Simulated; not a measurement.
Level of theory: DFT PBE, scalar-relativistic, plane waves, PAW. All cells share a 420 eV cutoff and Γ-centred k meshes spaced at most about 0.3 Å⁻¹ (about 0.25 or finer for metals, 2π included). No spin polarisation.

All energies are static (0 K, no zero-point motion).

**Question.** Order these relaxed structures of Si2Sn3 by energy, lowest first, with the energy over the lowest of them.
A.

```
CELL_PARAMETERS angstrom
1.89048 1.09147 9.73432
-1.89048 1.09147 9.73432
0.00000 -2.18293 9.73432
ATOMIC_POSITIONS crystal
Si 0.18430 0.18430 0.18430
Si 0.81570 0.81570 0.81570
Sn 0.41426 0.41426 0.41426
Sn 0.00000 0.00000 0.00000
Sn 0.58574 0.58574 0.58574
```

B.

```
CELL_PARAMETERS angstrom
-1.67791 1.67791 10.17172
1.67791 -1.67791 10.17172
1.67791 1.67791 -10.17172
ATOMIC_POSITIONS crystal
Si 0.27175 0.27175 0.00000
Si 0.72825 0.72825 0.00000
Sn 0.87762 0.87762 0.00000
Sn 0.12238 0.12238 0.00000
Sn 0.50000 0.50000 0.00000
```

C.

```
CELL_PARAMETERS angstrom
3.65098 0.00000 0.00000
-1.82549 3.16184 0.00000
0.00000 0.00000 21.19492
ATOMIC_POSITIONS crystal
Si 0.33333 0.66667 0.66477
Si 0.33333 0.66667 0.28470
Si 0.66667 0.33333 0.71530
Si 0.66667 0.33333 0.33524
Sn 0.33333 0.66667 0.81805
Sn 0.33333 0.66667 0.06001
Sn 0.33333 0.66667 0.43709
Sn 0.66667 0.33333 0.93999
Sn 0.66667 0.33333 0.18195
Sn 0.66667 0.33333 0.56291
```

**Answer.** A (0 meV/atom), C (15 meV/atom), B (71 meV/atom). Forms: A R-3m; C P-3m1; B I4/mmm. Counting Si atoms around Sn (those within 1.25 times the shortest such distance or 1.15 times the sum of covalent radii, 1.27 where that leaves under three; the shortest distance is added where it exceeds 1.18 times the sum of covalent radii; a slash parts the counts of unlike sites): A has Sn 3 from 3.0 Å/6+2 from 4.9 Å; C has Sn 1 from 4.8 Å/4 from 3.0 Å; B has Sn 5 from 3.0 Å/2+8 from 4.6 Å. All come from invented guesses. Even the lowest of the cells shown lies +0.19 eV/atom against the elements.

For metals, differences of a few meV/atom aren't resolved. Cells relaxed within their symmetry can be saddle points. Some structure types and database cells were kept out of the candidates from the start, so a known form may be missing.
